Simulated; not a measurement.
Method: DFT PBE, scalar-relativistic, plane waves, PAW. All cells share a 420 eV cutoff and Γ-centred k meshes spaced about 0.3 Å⁻¹ or finer (0.25 for metals, 2π included). No spin polarisation in the final relaxations.

Temperature and zero-point effects are left out. All come from trial cells, and lower structures may exist.

Problem. Order these relaxed structures of SiW₇ by energy, lowest first, with the energy over the lowest of them.
A.

```xyz
8
Lattice="5.0257 0.0000 0.0000 0.0000 5.0257 0.0000 0.0000 0.0000 5.0257" Properties=species:S:1:pos:R:3 pbc="T T T"
Si    0.0000    0.0000    0.0000
W     2.5129    1.2490    0.0000
W     2.5129    3.7767    0.0000
W     3.7767    0.0000    2.5129
W     1.2490    0.0000    2.5129
W     0.0000    2.5129    3.7767
W     0.0000    2.5129    1.2490
W     2.5129    2.5129    2.5129
```

B.

```xyz
8
Lattice="-3.1553 3.1553 3.1553 3.1553 -3.1553 3.1553 3.1553 3.1553 -3.1553" Properties=species:S:1:pos:R:3 pbc="T T T"
Si    0.0000    0.0000    0.0000
W     3.1553    0.0000    0.0000
W     1.5777    1.5777    1.5777
W     1.5777   -1.5777    1.5777
W    -1.5777    1.5777    1.5777
W     0.0000    3.1553    0.0000
W     0.0000    0.0000    3.1553
W     1.5777    1.5777   -1.5777
```

C.

```xyz
8
Lattice="3.1953 0.0000 0.0000 0.0000 3.1953 0.0000 0.0000 0.0000 12.2834" Properties=species:S:1:pos:R:3 pbc="T T T"
Si    0.0000    0.0000    0.0000
W     0.0000    0.0000    2.9758
W     1.5976    1.5976    4.5659
W     1.5976    1.5976   10.8527
W     1.5976    1.5976    1.4308
W     0.0000    0.0000    9.3076
W     1.5976    1.5976    7.7175
W     0.0000    0.0000    6.1417
```

Solution. C (0 meV/atom), A (13 meV/atom), B (74 meV/atom). Forms: C Si and W ordered on bcc sites, P4/mmm; A Pm-3; B Si and W ordered on bcc sites, Im-3m. Counting W atoms around Si (those within 1.25 times the shortest such distance or 1.15 times the sum of covalent radii; a plus sign parts nearer from farther groups): C has Si 8+2; A has Si 12; B has Si 8+6. Even the lowest lies +0.05 eV/atom against the elements.

The k mesh leaves some 4 meV/atom of noise in the energy of each metallic cell. Spin–orbit coupling, which can matter for W, is left out. With atoms moved at random, P4/mmm, Pm-3 and Im-3m came back. Some structure types and database cells were kept out of the candidates from the start, so a known form may be missing.

Timing: 6 of the runs behind this (PBE cell relaxation; inputs of 8 atoms) took 9 s to 1.9 min of wall time each (median 23 s), on one thread of Intel Xeon 6975P-C (Granite Rapids). Launch command: `dft run input.yaml --threads 1 --pin off --max-ram 2560MiB --backend cpu --events-out ev --progress --plain --runs-dir out`. The hosts were shared, so the times are rough. The program was a development build.
